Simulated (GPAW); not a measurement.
# ZrB (Pmm2) in GPAW: notebook

One crystal, ZrB, is run at these levels: optB88-vdW, SCAN, LDA; tasks: band structure.

Everything below comes from runs of GPAW 26.7.0. Logs are shortened: lines on timing, memory, paths and dates and some standing lists are left out, and cuts for length are marked. The log counts tension as positive stress, the text compression.

### Step 1. The crystal as given

Symmetry: Pmm2, No. 25, orthorhombic system. The conventional cell has a = 3.306 Å, b = 3.355 Å, c = 2.943 Å, α = 90.00°, β = 90.00°, γ = 90.00°. Zr (site symmetry mm2) is surrounded by 8 B at 2.60 to 2.99 Å and 2 Zr at 2.94 Å. B (site symmetry mm2) is surrounded by 8 Zr at 2.60 to 2.99 Å and 2 B at 2.94 Å.

The cell was built by a generator and needn't be a form met in nature.

### Step 2. Band structure, optB88-vdW

Contents of run.py:

```python
from ase import Atoms
from ase.dft.bandgap import bandgap
from ase.io import write
from gpaw import GPAW, PW

atoms = Atoms(['Zr', 'B'],
              cell=[[3.30628789, 0.0, 0.0],
                    [0.0, 3.35484189, 0.0],
                    [0.0, 0.0, 2.94334259]],
              scaled_positions=[[0.0, 0.5, 0.14302014],
                                [0.5, 0.0, 0.76846692]],
              pbc=True)

calc = GPAW(mode=PW(800),
            xc={'name': 'optB88-vdW', 'backend': 'libvdwxc'},
            kpts={'size': (7, 7, 8), 'gamma': True},
            occupations={'name': 'fermi-dirac', 'width': 0.05},
            nbands=17,
            convergence={'density': 1e-05, 'energy': 1e-05},
            maxiter=150,
            legacy_gpaw=True,
            txt='gpaw.txt')
atoms.calc = calc
energy = atoms.get_potential_energy()
forces = atoms.get_forces()
calc.write('gs.gpw')
write('result.traj', atoms)
print(f'Energy: {energy:.6f} eV')
print('Forces (eV/A):')
print(forces.round(4))
print('Fermi level:', round(calc.get_fermi_level(), 4), 'eV')
print(f'Gap: {bandgap(calc)[0]:.4f} eV, direct: {bandgap(calc, direct=True)[0]:.4f} eV')

path = atoms.cell.bandpath('GXSYGZURTZ,YT,UX,SR', npoints=100, eps=1e-4)
bs_calc = calc.fixed_density(kpts=path, symmetry='off', nbands=27,
                             convergence={'bands': 'CBM+6.0', 'eigenstates': 1e-6}, txt='bands.txt')
bs = bs_calc.band_structure()
bs.write('bs.json')
print(f'Gap on the path: {bandgap(bs_calc)[0]:.4f} eV')
```

Potentials or basis: GPAW PAW data sets (gpaw-data 1.2.1), pw.

Started as:

```bash
$ OMP_NUM_THREADS=1 python run.py
```

gpaw.txt:

```text
___ ___ ___ _ _ _
 |   |   |_  | | | |
 | | | | | . | | | |
 |__ |  _|___|_____|  26.7.0
 |___|_|

Input parameters:
  convergence: {density: 1e-05,
                energy: 1e-05}
  kpts: {gamma: True,
         size: (7, 7, 8)}
  maxiter: 150
  mode: {ecut: 800.0,
         name: pw}
  nbands: 17
  occupations: {name: fermi-dirac,
                width: 0.05}
  xc: {backend: libvdwxc,
       name: optB88-vdW}

System changes: positions, numbers, cell, pbc, initial_charges, initial_magmoms

Initialize ...

species:
  Zr:
    name:    Zirconium
    Z:       40.0
    valence: 12
    core:    28
    charge:  0.0  # [|e|]
    compensation charges:
      type: gauss
      rc: 0.40  # [Å]
      lmax: 2
    cutoffs:
      filter: 2.39  # [Å]
      core: 1.59  # [Å]
    projectors
    | kind |    occ | energy [eV] | rcut [Å] |
    |------|--------|-------------|----------|
    |   4s |  2.000 |     -54.478 |    1.323 |
    |   5s |  2.000 |      -4.438 |    1.323 |
    |   4p |  6.000 |     -32.467 |    1.334 |
    |   5p |  0.000 |      -1.470 |    1.334 |
    |   4d |  2.000 |      -3.600 |    1.244 |
    |    d |        |      23.611 |    1.244 |

    Using partial waves for Zr as LCAO basis

  B:
    name:    Boron
    Z:       5.0
    valence: 3
    core:    2
    charge:  0.0  # [|e|]
    compensation charges:
      type: gauss
      rc: 0.20  # [Å]
      lmax: 2
    cutoffs:
      filter: 1.14  # [Å]
      core: 1.38  # [Å]
    projectors
    | kind |    occ | energy [eV] | rcut [Å] |
    |------|--------|-------------|----------|
    |   2s |  2.000 |      -9.443 |    0.635 |
    |   2p |  1.000 |      -3.606 |    0.635 |
    |    s |        |      17.768 |    0.635 |
    |    p |        |      23.605 |    0.635 |
    |    d |        |       0.000 |    0.635 |

    Using partial waves for B as LCAO basis

Reference energy: -98563.060802  # eV

Spin-paired calculation

Convergence criteria:
 Maximum [total energy] change in last 3 cyles: 1e-05 eV / valence electron
 Maximum integral of absolute [dens]ity change: 1e-05 electrons / valence electron
 Maximum integral of absolute [eigenst]ate change: 4e-08 eV^2 / valence electron
 Maximum number of scf [iter]ations: 150
 (Square brackets indicate name in SCF output, whereas a 'c' in
 the SCF output indicates the quantity has converged.)

Symmetries present (total): 4

  ( 1  0  0)  ( 1  0  0)  (-1  0  0)  (-1  0  0)
  ( 0  1  0)  ( 0 -1  0)  ( 0  1  0)  ( 0 -1  0)
  ( 0  0  1)  ( 0  0  1)  ( 0  0  1)  ( 0  0  1)

392 k-points: 7 x 7 x 8 Monkhorst-Pack grid + [0.000000,0.000000,1/16]
80 k-points in the irreducible part of the Brillouin zone
       k-points in crystal coordinates                weights
   0:     0.00000000    0.00000000    0.00000000          1/392
   1:     0.00000000    0.00000000    0.12500000          2/392
   2:     0.00000000    0.00000000    0.25000000          2/392
   3:     0.00000000    0.00000000    0.37500000          2/392
   4:     0.00000000    0.00000000    0.50000000          1/392
   5:     0.00000000    0.14285714    0.00000000          2/392
   6:     0.00000000    0.14285714    0.12500000          4/392
   7:     0.00000000    0.14285714    0.25000000          4/392
   8:     0.00000000    0.14285714    0.37500000          4/392
   9:     0.00000000    0.14285714    0.50000000          2/392
          ...
  79:     0.42857143    0.42857143    0.50000000          4/392

Wave functions: Plane wave expansion
  Cutoff energy: 800.000 eV
  Number of coefficients (min, max): 1659, 1694
  Pulay-stress correction: 0.000000 eV/Ang^3 (de/decut=0.000000)
  Using FFTW library
  ScaLapack parameters: grid=1x1, blocksize=None
  Wavefunction extrapolation:
    Improved wavefunction reuse through dual PAW basis

Occupation numbers: Fermi-Dirac:
  width: 0.0500  # eV

Eigensolver
   Davidson(niter=2)

Densities:
  Coarse grid: 24*24*20 grid
  Fine grid: 48*48*40 grid
  Total Charge: 0.000000

Density mixing:
  Method: separate
  Backend: msr1
  Linear mixing parameter: 0.05
  old densities: 10
  Width of damping distribution: 1.1
  Damping of long wavelength oscillations: 20

Hamiltonian:
  XC and Coulomb potentials evaluated on a 48*48*40 grid
  Using the optB88 Exchange-Correlation functional
  External potential:
    NoExternalPotential

XC parameters: optB88 with libvdwxc
  Mode: serial
  Semilocal: GGA_X_OPTB88_VDW+LDA_C_PW with 2 nearest neighbor stencil
  Corresponding non-local functional: vdW-DF
  Local blocksize: 48 x 48 x 40
  PAW datasets: PBE

Number of atoms: 2
Number of atomic orbitals: 17
Number of bands in calculation: 17
Number of valence electrons: 15
Bands to converge: occupied

... initialized

Initializing position-dependent things.

Density initialized from atomic densities
Creating initial wave functions:
  17 bands from LCAO basis set

   .-------.
  /|       |
 * |       |
 | | B     |
 |Zr-------.
 |/       /
 *-------*

Atomic positions and initial magnetic moments

Positions:
   0 Zr     0.000000    1.677421    0.420957    ( 0.0000,  0.0000,  0.0000)
   1 B      1.653144    0.000000    2.261861    ( 0.0000,  0.0000,  0.0000)

Unit cell:
           periodic     x           y           z      points  spacing
  1. axis:    yes    3.306288    0.000000    0.000000    24     0.1378
  2. axis:    yes    0.000000    3.354842    0.000000    24     0.1398
  3. axis:    yes    0.000000    0.000000    2.943343    20     0.1472

  Lengths:   3.306288   3.354842   2.943343
  Angles:   90.000000  90.000000  90.000000

Effective grid spacing dv^(1/3) = 0.1415

iter:   1   -44.005725
iter:   2   -43.831905   -1.33  -1.06
iter:   3   -43.502402   -1.58  -1.14
iter:   4   -43.497983   -2.74  -1.56
iter:   5   -43.500292   -2.69  -1.82
iter:   6   -43.500537   -3.70  -2.38
iter:   7   -43.500282   -4.78  -2.85
iter:   8   -43.500286   -5.85  -3.53
iter:   9   -43.500289c  -6.77  -4.09
iter:  10   -43.500288c  -7.70c -4.39
iter:  11   -43.500288c  -8.79c -5.13c

Converged after 11 iterations.

Dipole moment: (-0.000000, 0.000000, -3.481379) |e|*Ang

Energy contributions relative to reference atoms: (reference = -98563.060802)

Kinetic:         +3.284142
Potential:       -4.902380
External:        +0.000000
XC:             -42.165967
Entropy (-ST):   -0.015808
Local:           +0.291821
SIC:             +0.000000
--------------------------
Free energy:    -43.508193
Extrapolated:   -43.500288

Non-local optB88 correlation energy: 0.616319
Semilocal GGA_X_OPTB88_VDW+LDA_C_PW energy: -99.179209
(Not including atomic contributions)
Showing only first 2 kpts
 Kpt  Band  Eigenvalues  Occupancy
  0     5      6.57811    2.00000
  0     6      6.98978    2.00000
  0     7      9.70947    0.00000
  0     8      9.90854    0.00000

  1     5      6.83762    2.00000
  1     6      7.13748    2.00000
  1     7      9.35308    0.00000
  1     8      9.55501    0.00000

Fermi level: 8.19440

No gap
No difference between direct/indirect transitions

Forces in eV/Ang:
  0 Zr    0.00000    0.00000    0.11927
  1 B     0.00000    0.00000   -0.11903

Writing to gs.gpw (mode='')
```

Run time: 73 s. Hardware: 1 thread of Arm Neoverse V1, shared host; peak memory 0.36 GiB.

What came out:

```
Free energy             : -43.5082 eV
Largest force           : 0.119 eV/Å
Band gap along the path : none (metal or under the smearing width)
```

Forces in eV/Å, atoms in the order of the input:
```
Zr   0.000  0.000  0.119
B    0.000  0.000 -0.119
```

Levels at the corners of the path, in eV from the Fermi level:
```
point  band 5  band 6  band 7  band 8  band 9  band 10  band 11  band 12
    Γ   -8.67   -1.62   -1.20    1.52    1.71     3.22     4.57     4.59
    X   -5.58   -3.96   -0.53   -0.32    0.02     3.78     6.19     6.19
    S   -5.73   -1.67   -1.48    0.68    0.86     1.33     4.09     4.43
    Y   -6.15   -4.45   -1.03   -0.80    1.89     4.52     4.58     5.74
    Γ   -8.67   -1.62   -1.20    1.52    1.71     3.22     4.57     4.59
    Z   -6.24   -4.48   -0.85   -0.83    1.89     4.23     4.63     5.76
    U   -5.78   -1.73   -1.50    0.58    1.04     1.43     4.23     4.57
    R   -4.17   -3.40   -3.36   -2.20    5.12     5.13     5.17     6.11
    T   -6.71   -1.59   -1.53   -1.04    3.21     3.29     3.98     4.81
    Z   -6.24   -4.48   -0.85   -0.83    1.89     4.23     4.63     5.76
    Y   -6.15   -4.45   -1.03   -0.80    1.89     4.52     4.58     5.74
    T   -6.71   -1.59   -1.53   -1.04    3.21     3.29     3.98     4.81
    U   -5.78   -1.73   -1.50    0.58    1.04     1.43     4.23     4.57
    X   -5.58   -3.96   -0.53   -0.32    0.02     3.78     6.19     6.19
    S   -5.73   -1.67   -1.48    0.68    0.86     1.33     4.09     4.43
    R   -4.17   -3.40   -3.36   -2.20    5.12     5.13     5.17     6.11
```

Caveat: the PAW data sets were made with another functional, which shifts forces and pressure a little.

[end of part 1 of 2]
